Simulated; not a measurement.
An ordered 4-atom cell of CuGaSe2 on the zincblende lattice (R3m) was put through the program (plane waves). The cell was relaxed with r2SCAN and then strained (uniaxial +5.0 % along z, other directions held), with the atoms relaxed again with r2SCAN; k points keep the names of the unstrained zone.

Structure:
```xyz
4
Lattice="1.9929 1.1506 6.7344 -1.9929 1.1506 6.7344 0.0000 -2.3012 6.7344" Properties=species:S:1:pos:R:3 pbc="T T T"
Cu    1.9929    1.1506    6.9255
Ga    0.0000    0.0000    9.9004
Se    0.0000    0.0000    7.5255
Se    0.0000    0.0000   17.7389
```

Main lines of the log:
```
scf.n_extra_bands = 5 over 32 filled bands (N_el = 64.0): the run solves 37 bands
Functional definition: r2SCAN
Crystal: 4 atoms, lattice volume = 92.656 Å³
Basis set: ecut = 500 eV, 2353 PW (Γ), FFT grids on a1−a3, a2−a3, a3
Bands: 37, of which v1, the nominal top of the filled ones, is band 32 counted from 1 (31 counted from 0)
Symmetry: 6 space group operations
Space group: R3m (ITA 160)
k-points: 65 of 512 (time reversal used)
preconditioner: auto → Kerker (q_TF=auto, 2.565 Å⁻¹)  [metal: Δε(μ)=0.019 eV  σ=0.020 eV  ℏωp=23.1 eV]
NSCF: frozen V_eff on 9 k-points
SCF converged after 10 iterations
Free energy (F): -21379.683261 eV
Internal energy: -21379.682224 eV  (E = F + TS)
E sigma→0 (E₀):  -21379.682742 eV
Entropy (-TS):   -0.001037 eV (-0.259 meV/atom)
Fermi energy:    8.457229 eV
--- Per-component energies (eV) ---
  E_band       = -1414.028255
  E_kinetic    = 649.910175
  E_local      = -12855.635081
  E_nonlocal   = -356.513485
  E_hartree    = 6019.412181
  E_xc         = -339.629566
  E_vxc        = -391.034194
  E_paw        = -7542.588584
  E_vpaw       = -521.669829
  E_vtau       = 22.089831
  E_ewald      = -6950.153829
  E_core_change = -4.483718
  E_smearing   = -0.001037
--- Forces (eV/Å), atoms counted from 1 ---
  atom   1  Cu      0.00000      0.00000      0.00441
  atom   2  Ga      0.00000      0.00000    -0.00350
  atom   3  Se      0.00000      0.00000    -0.00021
  atom   4  Se      0.00000      0.00000    -0.00070
--- Stress (GPa, compression-positive) ---
       -1.287298       0.000000       0.000000
        0.000000      -1.287298       0.000000
        0.000000       0.000000      -4.682677
  P = ⅓ Tr σ = -2.4191 GPa (-24.191 kbar)
--- Band table (eV; the first three rows and the last of 65) ---
  k-point 0: bands = […, 5.2891, 6.1976, 6.1976, 7.3131, 7.5273, 8.5768, 8.5768, 10.5376, 11.7685, 11.7685, …]
  k-point 1: bands = […, 5.1187, 6.1566, 6.1933, 7.2565, 7.7839, 8.3275, 8.4739, 11.1236, 11.6356, 12.1289, …]
  k-point 2: bands = […, 4.8054, 6.1316, 6.1882, 6.8244, 7.0815, 7.7978, 9.2408, 11.0546, 12.4312, 12.8605, …]
  k-point 64: bands = […, 5.3046, 6.2063, 6.2063, 6.4215, 8.4575, 8.4575, 8.5412, 11.4033, 12.0281, 12.0281, …]
```

The file bands.tsv (bands near the Fermi energy, numbered from 0, rounded):
```tsv
# k_distance	band_27	band_28	band_29	band_30	band_31	band_32	band_33	band_34	band_35
# fermi_ev = 8.457229
# [0, 0, 0] at k_distance = 0.000000
# [-0.5, -0.5, -0.5] at k_distance = 0.466496
# [-0.5, -0.1881223805, -0.8118776195] at k_distance = 1.449768
# [-0.1881223805, 0.1881223805, -0.5] at k_distance = 1.782103
# [0, 0, -0.5] at k_distance = 2.375205
# [0, 0.3440611902, -0.3440611902] at k_distance = 2.940185
# [-0.3440611902, 0, -0.6559388098] at k_distance = 3.256652
# [-0.5, 0, -0.5] at k_distance = 3.748288
# [0, 0.068812238, -0.068812238] at k_distance = 4.542084
# levels_relative_to = fermi_ev
0.000	-2.260	-2.260	-1.144	-0.930	0.120	0.120	2.080	3.311	3.311
0.466	-2.251	-2.251	-2.036	0.000	0.000	0.084	2.946	3.571	3.571
1.450	-2.466	-2.296	-2.057	-1.869	-1.816	1.466	2.313	3.810	5.507
1.782	-2.466	-2.296	-2.057	-1.869	-1.816	1.466	2.313	3.810	5.507
2.375	-2.266	-2.250	-2.248	-2.029	-1.341	0.933	2.672	4.024	4.990
2.940	-2.480	-2.298	-2.031	-1.917	-1.808	1.495	2.485	3.788	5.189
3.257	-2.480	-2.298	-2.031	-1.917	-1.808	1.495	2.485	3.788	5.189
3.748	-2.485	-2.284	-2.187	-1.478	-1.158	0.027	1.325	3.006	4.260
4.542	-2.295	-2.270	-1.145	-0.647	-0.112	-0.059	2.682	3.141	3.613
```
In order the rows are Γ, T, H₂, H₀, L, S₀, S₂, F, Γ–S₀ (0.20).

**Question.** Write the input file that gave this output.

**Answer.**
```yaml
crystal:
  # lattice and atoms as above
kpoints:
  mp_grid: { grid: [8, 8, 8] }
  band_path:
    path:
      - [0.0, 0.0, 0.0]
      - [-0.5, -0.5, -0.5]
      - [-0.5, -0.1881223805, -0.8118776195]
      - [-0.1881223805, 0.1881223805, -0.5]
      - [0.0, 0.0, -0.5]
      - [0.0, 0.3440611902, -0.3440611902]
      - [-0.3440611902, 0.0, -0.6559388098]
      - [-0.5, 0.0, -0.5]
      - [0.0, 0.068812238, -0.068812238]
    npoints: 1
hamiltonian:
  xc: r2scan
scf:
  occupations: { method: fermi_dirac, width: 0.02 }
  n_extra_bands: 5
output:
  forces: true
  stress: true
  eigenvalues: true
```
The term E_vtau belongs to a meta-GGA, which reads the kinetic-energy density. A single point prints forces and stress when the output block asks for them. Not every key shows in the log; this is the file that was used.

r2SCAN gives no gap: the lowest nominally empty band dips 0.19 eV below the top of the last filled one (its bottom at Γ–F (0.25 of the way from Γ), the top at Γ), so the cell is a metal or semimetal at this level.

No spin polarisation. The prototype was imposed, so other structures may be more stable.

Spin-orbit coupling is left out.

Where bands overlap, v1 and c1 are numbered by the electron count and aren't everywhere filled or empty.

Run time: the r2SCAN single point behind this (4 atoms in its input) needed 53 s (wall time) on 2 threads (processor not recorded). The program was a development build.
